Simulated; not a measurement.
Rocksalt MgTe: a single-point calculation in a plane-wave code (Hartree-Fock). The cell was relaxed beforehand with r2SCAN.

Input file:
```yaml
crystal:
  lattice:
    - [0.0, 2.9754044234, 2.9754044234]
    - [2.9754044234, 0.0, 2.9754044234]
    - [2.9754044234, 2.9754044234, 0.0]
  atoms:
    - { symbol: Mg, position: [0.0, 0.0, 0.0] }
    - { symbol: Te, position: [0.5, 0.5, 0.5] }
kpoints:
  mp_grid: { grid: [6, 6, 6] }
  band_path:
    path:
      - [0.0, 0.0, 0.0]
      - [0.5, 0.0, 0.5]
      - [0.625, 0.25, 0.625]
      - [0.375, 0.375, 0.75]
      - [0.5, 0.5, 0.5]
      - [0.5, 0.25, 0.75]
      - [-0.070312, 0.0, 0.070313]
      - [0.0, 0.5, 0.5]
    npoints: 1
hamiltonian:
  xc: hf
scf:
  occupations: { method: fixed }
  n_extra_bands: 4
output:
  forces: true
  stress: true
  eigenvalues: true
```

Command: `dft run input.yaml --threads 2 --pin off --max-ram 2211MiB --backend cpu --events-out ev --progress --plain --runs-dir out`.

Question: It ran on 2 threads of Arm Neoverse V2, on a shared host, load about 0.1 per core. About how long did it take, and what peak of host memory did it reach?

Answer: About 56 s, with a peak of 1.5 GiB.

The output, standing remarks left out:
```
scf.n_extra_bands = 4 over 13 filled bands (N_el = 26.0): the run solves 17 bands
Pseudopotential: Mg, paw, valence charge 10, recommended cutoff 420 eV (normal)
Pseudopotential: Te, paw, valence charge 16, recommended cutoff 420 eV (normal)
Functional definition: HF
Crystal: 2 atoms, lattice volume = 52.683 Å³
Basis set: ecut = 420 eV, 965 PW (Γ)
Symmetry: 48 space group operations
Space group: Fm-3m (ITA 225)
k-points: 16 of 216
hybrid outer 1: dexx = +2.949e-1 eV, tail = 1.70e-2 eV
hybrid outer 2: dexx = +1.707e-4 eV, tail = 6.81e-5 eV, Δε = 5.57e-2 eV
hybrid outer 3: dexx = +1.291e-6 eV, tail = 3.04e-7 eV, Δε = 1.83e-3 eV, ΔF = 4.63e-29 eV/Å
hybrid outer 4: dexx = +5.424e-9 eV, tail = 4.32e-9 eV, Δε = 1.05e-4 eV, ΔF = 3.37e-29 eV/Å
Free energy (F): -8834.004276 eV
Fermi energy:    5.620120 eV
--- Per-component energies (eV) ---
  E_band       = -878.248164
  E_kinetic    = 258.264890
  E_local      = -2776.067136
  E_nonlocal   = -232.664536
  E_hartree    = 1352.732640
  E_xc         = 0.000000
  E_vxc        = 0.000000
  E_exx        = -431.167986
  E_paw        = -4607.866892
  E_vpaw       = 29.089410
  E_ewald      = -2396.701400
  E_core_change = -0.533660
--- Stress (GPa, compression-positive) ---
        3.391659       0.000000       0.000000
        0.000000       3.391659       0.000000
        0.000000       0.000000       3.391659
  P = ⅓ Tr σ = 3.3917 GPa (33.917 kbar)
--- Band table (eV; the first three rows and the last of 16) ---
  k-point 0: bands = […, -38.9571, -38.9571, -10.2483, 5.6201, 5.6201, 5.6201, 14.6690, 18.1314, 18.1314, 18.1314]
  k-point 1: bands = […, -38.9568, -38.9568, -9.9124, 3.4721, 5.4170, 5.4170, 15.6751, 18.2946, 18.2946, 18.3282]
  k-point 2: bands = […, -38.9560, -38.9560, -9.0794, 0.3832, 5.0614, 5.0614, 15.3551, 17.0037, 17.0037, 19.6150]
  k-point 15: bands = […, -38.9549, -38.9541, -7.9401, 0.5222, 2.0414, 2.4446, 13.9502, 16.7074, 19.2671, 21.1023]
```

The rows of the band table are 0: (0, 0, 0) = Γ, 1: (0, 0, 1/6), 2: (0, 0, 1/3), 15: (1/6, -1/2, -1/3).

The file bands.tsv (bands near the Fermi energy, numbered from 0, rounded):
```tsv
# k_distance	band_8	band_9	band_10	band_11	band_12	band_13	band_14	band_15	band_16
# fermi_ev = 5.620120
# [0, 0, 0] at k_distance = 0.000000
# [0.5, 0, 0.5] at k_distance = 1.055854
# [0.625, 0.25, 0.625] at k_distance = 1.429155
# [0.375, 0.375, 0.75] at k_distance = 2.075731
# [0.5, 0.5, 0.5] at k_distance = 2.722307
# [0.5, 0.25, 0.75] at k_distance = 3.468908
# [-0.070312, 0, 0.070313] at k_distance = 4.600655
# [0, 0.5, 0.5] at k_distance = 5.520098
# levels_relative_to = fermi_ev
0.000	-44.577	-15.868	0.000	0.000	0.000	9.049	12.511	12.511	12.511
1.056	-44.574	-13.603	-5.671	-2.478	-2.478	6.229	9.005	18.186	18.186
1.429	-44.575	-13.611	-5.024	-4.448	-1.955	7.710	11.711	14.347	16.249
2.076	-44.575	-13.611	-5.024	-4.448	-1.955	7.710	11.711	14.347	16.249
2.722	-44.576	-14.145	-6.630	-0.713	-0.713	9.500	10.856	10.856	13.596
3.469	-44.574	-13.544	-4.418	-4.418	-3.382	9.505	12.231	13.147	13.147
4.601	-44.577	-15.706	-1.058	-0.343	0.005	9.848	12.177	12.710	12.976
5.520	-44.574	-13.603	-5.671	-2.478	-2.478	6.229	9.005	18.186	18.186
```
In order the rows are Γ, X, U, K, L, W, K–Γ (0.81), X.

Hartree-Fock gives an indirect gap of 6.22 eV, from K–Γ (0.81 of the way from K) to X; the least direct gap is 8.71 eV at X. The gap is the least over the mesh and the extra points. The mean pressure is +3.4 GPa (compression positive), so Hartree-Fock would enlarge the cell's volume. The stress of a hybrid is loosely converged here.

The calculation is spin-unpolarised, and the structure need not be a phase that has been made.

Spin-orbit coupling is left out, which matters wherever the heavy atoms make up the band edges.

The meshes of the hybrids are coarse, so their gaps aren't converged to the digits shown.
